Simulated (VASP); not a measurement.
# VASP 6.6.1 run: BaF$_{2}$

INCAR

```
LASPH = .TRUE.
ISMEAR = 0
LREAL = .FALSE.
EDIFF = 1E-7
ENCUT = 520
LCHARG = .FALSE.
NSW = 0
NBANDS = 19
PREC = Accurate
SIGMA = 0.3
ISIF = 2
NELM = 120
LWAVE = .FALSE.
IBRION = -1
GGA = PE
```

KPOINTS

```
KPOINTS created by Atomic Simulation Environment
0
Gamma
8 8 8
0 0 0
```

POSCAR

```
Ba F
 1.0000000000000000
     0.0000000000000000    3.0971637720000000    3.0971637720000000
     3.0042488588000000    0.0000000000000000    3.0971637720000000
     3.0042488588000000    3.0971637720000000    0.0000000000000000
 Ba  F
   1   2
Cartesian
  0.0000000000000000  0.0000000000000000  0.0000000000000000
  1.5021244293999998  1.5485818860000000  1.5485818860000000
  4.5063732881999998  4.6457456580000009  4.6457456580000001
```

The recommended PBE PAW datasets give the neutral cell 24 valence electrons.

Command

```
mpirun -np 1 vasp_std
```

OSZICAR

```
N       E                     dE             d eps       ncg     rms          rms(c)
DAV:   1     0.146030478966E+03    0.14603E+03   -0.13139E+04  2242   0.118E+03
DAV:   2    -0.115433863193E+02   -0.15757E+03   -0.15226E+03  2720   0.264E+02
DAV:   3    -0.186922294599E+02   -0.71488E+01   -0.71190E+01  2833   0.569E+01
DAV:   4    -0.188120651513E+02   -0.11984E+00   -0.11968E+00  2724   0.719E+00
DAV:   5    -0.188153395278E+02   -0.32744E-02   -0.32742E-02  2602   0.921E-01    0.874E+00
DAV:   6    -0.170329302237E+02    0.17824E+01   -0.73650E+00  2362   0.217E+01    0.442E+00
DAV:   7    -0.170319170168E+02    0.10132E-02   -0.30965E-01  2516   0.415E+00    0.231E+00
DAV:   8    -0.170498492704E+02   -0.17932E-01   -0.63849E-02  2307   0.264E+00    0.331E-01
DAV:   9    -0.170554782831E+02   -0.56290E-02   -0.13477E-02  2445   0.816E-01    0.136E-01
DAV:  10    -0.170583799719E+02   -0.29017E-02   -0.33556E-03  2357   0.386E-01    0.462E-02
DAV:  11    -0.170583758699E+02    0.41020E-05   -0.36755E-04  2655   0.148E-01    0.296E-02
DAV:  12    -0.170583820653E+02   -0.61954E-05   -0.93061E-05  2341   0.671E-02    0.288E-03
DAV:  13    -0.170583826721E+02   -0.60682E-06   -0.14499E-06  2564   0.979E-03    0.144E-03
DAV:  14    -0.170583831209E+02   -0.44880E-06   -0.17596E-07  2210   0.317E-03    0.473E-04
DAV:  15    -0.170583832457E+02   -0.12478E-06   -0.64131E-08  1985   0.180E-03    0.384E-04
DAV:  16    -0.170583832207E+02    0.24945E-07   -0.85141E-09  1359   0.673E-04
   1 F= -.17058383E+02 E0= -.17058383E+02  d E =-.196302E-10
```

Standard output (part)

```
POSCAR found type information on POSCAR BaF
 POSCAR found :  2 types and       3 ions
 LDA part: xc-table for (Slater+PW92), standard interpolation
 POSCAR, INCAR and KPOINTS ok, starting setup
 WAVECAR not read
 entering main loop
```

From OUTCAR

```
k-points           NKPTS =     59   k-points in BZ     NKDIM =     59   number of bands    NBANDS=     19

   NELECT =      24.0000    total number of electrons

   dimension x,y,z NGX =    36 NGY =   32 NGZ =   32
   dimension x,y,z NGXF=    72 NGYF=   64 NGZF=   64

  energy-cutoff  :      520.00
  volume of cell :       57.64
      direct lattice vectors                 reciprocal lattice vectors
     0.000000000  3.097163772  3.097163772    -0.166430953  0.161438024  0.161438024
     3.004248859  0.000000000  3.097163772     0.166430953 -0.161438024  0.161438024
     3.004248859  3.097163772  0.000000000     0.166430953  0.161438024 -0.161438024

 k-points in reciprocal lattice and weights: KPOINTS created by Atomic Simulation Env
   0.00000000  0.00000000  0.00000000       0.002
   0.12500000  0.00000000  0.00000000       0.016
   0.25000000  0.00000000  0.00000000       0.016
   0.37500000  0.00000000  0.00000000       0.016
   0.50000000  0.00000000  0.00000000       0.008
   0.12500000  0.12500000  0.00000000       0.008
   0.25000000  0.12500000  0.00000000       0.031
   0.37500000  0.12500000  0.00000000       0.031
   ...

 E-fermi :  -0.5395

 k-point     1 :       0.0000    0.0000    0.0000
  band No.  band energies     occupation
      1     -24.9571      2.00000
      2     -20.9118      2.00000
      3     -20.8166      2.00000
      4      -9.7421      2.00000
      5      -9.7421      2.00000
      6      -9.7368      2.00000
      7      -3.5494      2.00000
      8      -3.5138      2.00000
      9      -3.5138      2.00000
     10      -2.0513      2.00000
     11      -2.0513      2.00000
     12      -1.9550      2.00000
     13       4.9686      0.00000
     14       7.2195      0.00000
     15       7.5251      0.00000
     16       9.6236      0.00000
     17       9.6236      0.00000
     18       9.9030      0.00000
     19      13.6237      0.00000

 k-point     2 :       0.1250    0.0000    0.0000
  band No.  band energies     occupation
      1     -24.9220      2.00000
      2     -20.9280      2.00000
      3     -20.8610      2.00000
      4      -9.7734      2.00000
      5      -9.7724      2.00000
      6      -9.7633      2.00000
      7      -3.4669      2.00000
      8      -3.4458      2.00000
      9      -3.3441      2.00000
     10      -2.1463      2.00000
     11      -2.0678      2.00000
     12      -2.0011      2.00000
     13       5.3298      0.00000
     14       7.2328      0.00000
     15       7.4954      0.00000
     16       9.4737      0.00000
     17       9.6430      0.00000
     18       9.8623      0.00000
     19      13.0568      0.00000

 k-point     3 :       0.2500    0.0000    0.0000
  band No.  band energies     occupation
      1     -24.8335      2.00000
      2     -21.0048      2.00000
      3     -20.9361      2.00000
      4      -9.8501      2.00000
      5      -9.8433      2.00000
      6      -9.8152      2.00000
      7      -3.2950      2.00000
      8      -3.2934      2.00000
      9      -2.9149      2.00000
     10      -2.3703      2.00000
     11      -2.0924      2.00000
     12      -2.0649      2.00000
     13       6.1513      0.00000
     14       7.2748      0.00000
     15       7.4430      0.00000
     16       9.0673      0.00000
     17       9.7150      0.00000
     18       9.8527      0.00000
     19      12.0612      0.00000

 ...

  Total        2.0169368      1.5069005      1.5069005      0.0000000      0.0000000      0.0000000
  in kB       56.0671696     41.8890905     41.8890905      0.0000000      0.0000000      0.0000000
  external PRESSURE =      46.6151169 kB  Pullay stress =       0.0000000 kB

 POSITION                                       TOTAL-FORCE (eV/Angst)
 -----------------------------------------------------------------------------------
      0.00000      0.00000      0.00000         0.000000      0.000000     -0.000000
      1.50212      1.54858      1.54858        -0.000000     -0.000000     -0.000000
      4.50637      4.64575      4.64575         0.000000      0.000000      0.000000
 -----------------------------------------------------------------------------------
    total drift:                                0.000000      0.000000      0.000000

  FREE ENERGIE OF THE ION-ELECTRON SYSTEM (eV)
  ---------------------------------------------------
  free  energy   TOTEN  =       -17.0583832207 eV

  energy  without entropy=      -17.0583832207  energy(sigma->0) =      -17.05838322
```

It converged. Results: gap between bands v and c on the k mesh 6.87 eV; least direct gap on the k mesh 6.92 eV; pressure 4.7 GPa. Band v is the last that the valence electrons fill when counted band by band, and c is the next.

On sound settings PBE gives a gap of 6.87 eV on its mesh and a pressure of 4.7 GPa for the intended cell.

The run took about 57 s on one core of a shared host (Intel Xeon Platinum 8488C) and held 0.21 GiB at most.
